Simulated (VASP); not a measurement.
# InP: relaxed cell and band gap, by functional

InP, F-43m (no. 216), 2 atoms in the cell.

| Functional | Volume (Å³/atom) | Change from the starting volume (fraction) | Gap, path and mesh (eV) | Time (s) |
|---|---|---|---|---|
| sregTM v2 | 25.97 | 0.032 | 0.83 | 441 |
| sregTM v3 | 25.98 | 0.032 | 0.84 | 410 |
| MS-RPBEl | 26.33 | 0.046 | 0.80 | 265 |
| MS-B86bl | 26.24 | 0.043 | 0.82 | 278 |
| rMS-B86bl | 26.24 | 0.043 | 0.82 | 281 |

Limits: Spin-orbit coupling is left out, and with elements this heavy it changes the gap.

## Input of the first row

INCAR.step1:
```
  ALGO = Normal
  EDIFF = 1E-5
  ENCUT = 600
  GGA = PE
  GGA_COMPAT = F
  ISIF = 2
  ISMEAR = 0
  KPAR = 2
  LASPH = T
  LCHARG = F
  LREAL = F
  LWAVE = T
  NELM = 150
  PREC = Accurate
  SIGMA = 0.02
```

INCAR.step2:
```
  ALGO = Normal
  EDIFF = 1E-7
  EDIFFG = -0.005
  ENCUT = 600
  GGA_COMPAT = F
  IBRION = 2
  ISIF = 3
  ISMEAR = 0
  ISTART = 1
  KPAR = 2
  LASPH = T
  LCHARG = F
  LMIXTAU = T
  LREAL = F
  LWAVE = F
  METAGGA = SREGTM2
  NELM = 150
  NSW = 60
  PREC = Accurate
  SIGMA = 0.02
```

INCAR.step3, as INCAR.step2 but for:
```
- ISTART = 1
- NSW = 60
+ NSW = 40
```

INCAR.step4, as INCAR.step3 but for:
```
- EDIFFG = -0.005
- IBRION = 2
- ISIF = 3
- NSW = 40
+ ISIF = 2
+ NBANDS = 16
```

KPOINTS:
```
k-points
0
Gamma
  6 6 6
```

KPOINTS_OPT:
```
path GXWKGLUWLK,UX
8
line-mode
reciprocal
 0.0000000000  0.0000000000  0.0000000000  G
 0.5000000000  0.0000000000  0.5000000000  X

 0.5000000000  0.0000000000  0.5000000000  X
 0.5000000000  0.2500000000  0.7500000000  W

 0.5000000000  0.2500000000  0.7500000000  W
 0.3750000000  0.3750000000  0.7500000000  K

 0.3750000000  0.3750000000  0.7500000000  K
 0.0000000000  0.0000000000  0.0000000000  G

 0.0000000000  0.0000000000  0.0000000000  G
 0.5000000000  0.5000000000  0.5000000000  L

 0.5000000000  0.5000000000  0.5000000000  L
 0.6250000000  0.2500000000  0.6250000000  U

 0.6250000000  0.2500000000  0.6250000000  U
 0.5000000000  0.2500000000  0.7500000000  W

 0.5000000000  0.2500000000  0.7500000000  W
 0.5000000000  0.5000000000  0.5000000000  L

 0.5000000000  0.5000000000  0.5000000000  L
 0.3750000000  0.3750000000  0.7500000000  K

 0.6250000000  0.2500000000  0.6250000000  U
 0.5000000000  0.0000000000  0.5000000000  X
```

POSCAR.step1:
```
InP
1.0
    0.0000000000      2.9305000000      2.9305000000
    2.9305000000      0.0000000000      2.9305000000
    2.9305000000      2.9305000000      0.0000000000
In P
1 1
Direct
    0.0000000000      0.0000000000      0.0000000000
    0.7500000000      0.7500000000      0.7500000000
```

Commands (each step's output is kept before the next begins):
```
cat potpaw_PBE.64/In_d/POTCAR potpaw_PBE.64/P/POTCAR > POTCAR
cp INCAR.step1 INCAR
cp POSCAR.step1 POSCAR
mpirun -np 2 vasp_std > vasp.out
cp INCAR.step2 INCAR
mpirun -np 2 vasp_std > vasp.out
cp CONTCAR POSCAR
rm WAVECAR CHG
cp INCAR.step3 INCAR
mpirun -np 2 vasp_std > vasp.out
cp CONTCAR POSCAR
rm WAVECAR CHG
cp INCAR.step4 INCAR
mpirun -np 2 vasp_std > vasp.out
```

Changes of the last row against the first:
```
(steps 2 and 3 and 4)
- METAGGA = SREGTM2
+ METAGGA = RMSB86BL
```

VASP 6.6.1 took 441 s on 2 cores (Intel Xeon Platinum 8259CL @ 2.50GHz (Skylake/Cascade Lake)), a shared host.
